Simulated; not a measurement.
**LaSe (rocksalt structure)**

Level of theory: DFT, PBE, scalar-relativistic, no spin polarisation; plane waves to 420 eV with PAW datasets, Γ-centred 10×10×10 mesh, 0.05 eV Gaussian smearing. The datasets are the program's generated set soft_2.

```
CELL_PARAMETERS angstrom
0.00000 3.05313 3.05313
3.05313 0.00000 3.05313
3.05313 3.05313 0.00000
ATOMIC_POSITIONS crystal
La 0.50000 0.50000 0.50000
Se 0.00000 0.00000 0.00000
```

The start was a prototype's sites filled with these elements; the Crystallography Open Database holds the compound in this structure.

Which orbitals carry the states at the Fermi level, and how many states are there?

Within 0.1 eV of it: La 5d 69 %, La 4f 23 % (shares among the projected shells). The density of states at the Fermi level is about 1.4 states/eV per cell, averaged over 0.3 eV.

Density of states (tetrahedra, averaged over 0.3 eV; states/eV per cell of 2 atoms; energy in eV from the Fermi level; projections on Löwdin-orthogonalised atomic orbitals, summed over sites):

| E | total | La 4f | Se 4p | La 5d | La 6s | La 5p |
| --- | --- | --- | --- | --- | --- | --- |
| -5.80 | 0.0 | 0.0 | 0.0 | 0.0 | 0.0 | 0.0 |
| -5.50 | 0.2 | 0.0 | 0.1 | 0.0 | 0.0 | 0.0 |
| -5.20 | 1.1 | 0.0 | 0.7 | 0.2 | 0.1 | 0.0 |
| -4.90 | 2.1 | 0.0 | 1.3 | 0.4 | 0.3 | 0.0 |
| -4.60 | 1.7 | 0.0 | 1.2 | 0.3 | 0.2 | 0.0 |
| -4.30 | 3.4 | 0.0 | 2.3 | 0.9 | 0.1 | 0.0 |
| -4.00 | 4.3 | 0.1 | 3.1 | 0.9 | 0.0 | 0.1 |
| -3.70 | 4.4 | 0.1 | 3.3 | 0.8 | 0.0 | 0.2 |
| -3.40 | 2.3 | 0.1 | 1.8 | 0.3 | 0.0 | 0.1 |
| -3.10 | 0.5 | 0.0 | 0.4 | 0.0 | 0.0 | 0.0 |
| -2.80 | 0.0 | 0.0 | 0.0 | 0.0 | 0.0 | 0.0 |
| -2.50 | 0.0 | 0.0 | 0.0 | 0.0 | 0.0 | 0.0 |
| -2.20 | 0.0 | 0.0 | 0.0 | 0.0 | 0.0 | 0.0 |
| -1.90 | 0.0 | 0.0 | 0.0 | 0.0 | 0.0 | 0.0 |
| -1.60 | 0.1 | 0.0 | 0.0 | 0.1 | 0.0 | 0.0 |
| -1.30 | 0.3 | 0.0 | 0.0 | 0.3 | 0.0 | 0.0 |
| -1.00 | 0.5 | 0.0 | 0.0 | 0.4 | 0.0 | 0.0 |
| -0.70 | 0.6 | 0.1 | 0.0 | 0.5 | 0.0 | 0.0 |
| -0.40 | 0.8 | 0.1 | 0.1 | 0.6 | 0.0 | 0.0 |
| -0.10 | 1.3 | 0.3 | 0.1 | 0.9 | 0.0 | 0.0 |
| 0.20 | 1.5 | 0.4 | 0.1 | 0.9 | 0.0 | 0.0 |
| 0.50 | 1.7 | 0.6 | 0.0 | 0.9 | 0.0 | 0.0 |
| 0.80 | 2.2 | 1.1 | 0.0 | 0.9 | 0.0 | 0.0 |
| 1.10 | 7.0 | 5.3 | 0.0 | 1.3 | 0.1 | 0.0 |
| 1.40 | 18.9 | 17.6 | 0.0 | 1.0 | 0.1 | 0.0 |
| 1.70 | 13.3 | 12.7 | 0.0 | 0.4 | 0.1 | 0.0 |
| 2.00 | 6.0 | 4.2 | 0.2 | 1.3 | 0.1 | 0.0 |

The calculation's cell holds 27 valence electrons, an odd number. Without magnetic order each band takes two, so one stays part-filled and the crystal must be a metal. (Only strong correlation, outside this picture, could make a Mott insulator of it.) A formal count (La³⁺, Se²⁻) leaves 1 electron a formula unit beyond the anions' closed shells. It goes into the bands above the anion p states, which fits the metal found.

Spin–orbit coupling, which matters for such heavy elements, is left out. Spin polarisation wasn't tried.

A run of the PBE single point behind this (2 atoms in its input) took 15 s of wall time on 2 threads of Arm Neoverse N1, with a peak memory of 0.38 GiB. The command was `dft run input.yaml --threads 2 --pin off --max-ram 3072MiB --backend cpu --events-out ev --progress --plain --runs-dir out`. The host was shared, so the time is rough. The program was a development build.
